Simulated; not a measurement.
An O vacancy next to an O vacancy in corundum Al2O3, 118 atoms, charge +2

All numbers come from an electronic-structure code (PAW, plane waves, no spin–orbit coupling) at the single k point (¼, ¼, ¼) without its symmetry partners. The atoms were relaxed with PBEsol in a fixed cell; other functionals are single points on those atoms unless said otherwise. The valence top and gap of the host come from its small cell on a dense mesh, with the band extrema sought between the mesh points, lined up by the mean potential, PBEsol gap 6.03 eV, HSE06 gap 7.99 eV. The charge correction uses an assumed dielectric constant of 10.

Cell: a = 9.548 Å, b = 9.548 Å, c = 13.014 Å, α = 90.00°, β = 90.00°, γ = 120.00°.

Nearest atoms after relaxation, from the placed atom (for vacancies from the middle of the vacant sites): Al at 1.59 Å, Al at 1.59 Å, O at 2.15 Å, O at 2.34 Å, O at 2.35 Å, Al at 2.39 Å, Al at 2.39 Å, O at 2.61 Å.

Chemical potentials μ are those of reference phases of the elements at zero temperature by the same functional (the usual solids, diamond for C, grey Sn, and the molecules H2, N2, O2, F2, Cl2, Br2 and S8).

```
functional  E(defect) − E(host) − Σ nμ + q·E_VBM (eV)  monopole (eV)  alignment (eV)  formation energy at E_F = VBM (eV)  moment (μB)              wall time, shared host
    PBEsol                                       7.72           0.77           -0.42                                8.07  0 (no spin)  6.8 s on NVIDIA GB200 (relaxation)
     HSE06                                       5.76           0.77           -0.41                                6.12  0 (no spin)                22 s on NVIDIA GB200
```

HSE06 one-electron levels near the gap (the ten most localised at most), from the host's valence top, not corrected for the charge's images:

```csv
level (eV),spin,filling,atoms sharing it,element of the atom with most weight
-0.28,both,2.00,45.9,spread
-0.24,both,2.00,42.0,spread
-0.21,both,2.00,39.5,spread
-0.17,both,2.00,51.9,spread
-0.12,both,2.00,54.0,spread
-0.10,both,2.00,48.7,spread
0.01,both,2.00,48.5,spread
2.74,both,2.00,10.4,Al
4.91,both,0.00,13.5,Al
8.28,both,0.00,10.7,Al
```

All elements are taken at their own reference at once; growth conditions shift these energies, within the limits that competing phases set.

One k point and a cell of this size can leave errors of several tenths of an eV in such numbers.

The vacancy pair keeps two electrons in a localised level at 2.74 eV, in the lower half of the HSE06 gap, with an empty partner at 4.91 eV. This is the pattern expected of two coupled F centres. Each missing oxide ion leaves a cavity orbital built from the inward-pointing hybrids of the surrounding Al ions, and overlap between neighbouring cavities gives a bonding and an antibonding combination. The neutral pair would hold four electrons, so the +2 state plausibly fills only the bonding one; the predominant Al weight fits this picture, though the orbital phases would be needed to confirm it.

The formation energy at the valence top falls from 8.07 eV in PBEsol to 6.12 eV in HSE06, probably in large part because the hybrid lowers the valence top, the reservoir for the two removed electrons. Raising the Fermi level makes this charge state costlier. Without separated vacancies and other charge states for comparison, the results establish neither binding of the pair nor a Fermi-level range in which +2 is preferred.
